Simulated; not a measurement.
The calculation used DFT PBE, scalar-relativistic, plane waves, PAW. All cells share a 420 eV cutoff and Γ-centred k meshes spaced about 0.3 Å⁻¹ or finer (0.25 for metals, 2π included). No spin polarisation.

These are static total energies at zero pressure.

Two forms of Sb3Se2 were relaxed alike.

A.

Space group R-3m:H (No. 166). a = 4.134 Å, b = 4.134 Å, c = 28.949 Å, α = 90.00°, β = 90.00°, γ = 120.00°
```
atom  site  symmetry       x       y       z
  Sb    6c        3m  0.0000  0.0000  0.8049
  Sb    3a       -3m  0.0000  0.0000  0.0000
  Se    6c        3m  0.6667  0.3333  0.7238
```

B.

Space group R-3m:H (No. 166). a = 4.223 Å, b = 4.223 Å, c = 26.796 Å, α = 90.00°, β = 90.00°, γ = 120.00°
```csv
atom,site,symmetry,x,y,z
Sb,6c,3m,0.6667,0.3333,0.7370
Sb,3a,-3m,0.0000,0.0000,0.0000
Se,6c,3m,0.0000,0.0000,0.7954
```

Question: Which placement of the atoms is lower in energy, and by how much?

Answer: A is lower, by 100 meV/atom. The two share one framework of sites and differ in which element sits where. A has the anti-tetradymite type, space group R-3m (No. 166), 28.6 Å³/atom and no gap on its mesh; B has space group R-3m (No. 166), 27.6 Å³/atom and no gap. Counting Se atoms around Sb (those within 1.25 times the shortest such distance or 1.15 times the sum of covalent radii, 1.27 where that leaves under three; the shortest distance is added where it exceeds 1.18 times the sum of covalent radii; a slash parts the counts of unlike sites), A has Sb 3 from 3.3 Å/6 and B has Sb 3/6 from 4.2 Å. A holds Sb–Sb nets (shortest 2.90 Å); in B the shortest Sb–Sb distance is 3.08 Å, near bonding range too. The lower one is the more open, so pressure narrows the difference. In A, around Sb on a site of symmetry 3m lie 3 Sb at 2.90 Å and 3 Se at 3.35 Å; Sb on a site of symmetry -3m has 6 Se at 2.90 Å; Se is surrounded by 3 Sb at 2.90 Å and 3 Sb at 3.35 Å. In B, around Sb on a site of symmetry 3m lie 3 Se at 2.90 Å and 3 Sb at 3.08 Å; around Sb on a site of symmetry -3m lie 6 Sb at 3.08 Å; Se has 3 Sb at 2.90 Å and 3 Se at 3.17 Å. Both come from invented guesses.

Spin–orbit coupling, which can matter for Sb, is left out. In R-3m at 28.6 Å³/atom, R-3m at 27.6 Å³/atom an odd number of electrons in the primitive cell allows no gap without spin; a larger cell or a magnetic state could open one.

Timing: 10 of the runs behind this (PBE cell relaxation; inputs of 5 to 10 atoms) needed 17 s to 14 min of wall time each (median 96 s), on one thread of Intel Xeon 6975P-C (Granite Rapids). Launch command: `dft run input.yaml --threads 1 --pin off --max-ram 2560MiB --backend cpu --events-out ev --progress --plain --runs-dir out`. The hosts were shared, so the times are rough. The program was a development build.
